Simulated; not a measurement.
# Equation of state of zirconium, simple cubic

Computed with an electronic-structure code, DFT, BLYP, plane waves (420 eV) with PAW, scalar-relativistic. (PAW data from PBE, frozen cores regenerated.)

The cell is scaled uniformly from the relaxed one, with fractional coordinates and shape fixed. Energies are extrapolated to zero smearing, pressures are those at the given smearing. Magnetic state: spin not included.

```tsv
V (Å³/atom)	E − E₀ (meV/atom)	P (GPa)
22.884	87.7	10.12
23.924	37.3	6.22
24.964	9.4	3.00
26.004	0.1	0.32
27.044	6.4	-1.93
28.084	26.0	-3.83
29.125	56.8	-5.42
```

Fit a third-order Birch-Murnaghan equation.

V₀ = 26.07 Å³/atom, B₀ = 60 GPa, B₀′ = 3.4.

Time and hardware: 7 timed runs behind this (BLYP equation of state) needed 1.1 to 1.4 s of wall time each (median 1.2 s), on 2 threads of Arm Neoverse V1. The hosts were shared, and the program was a development build.
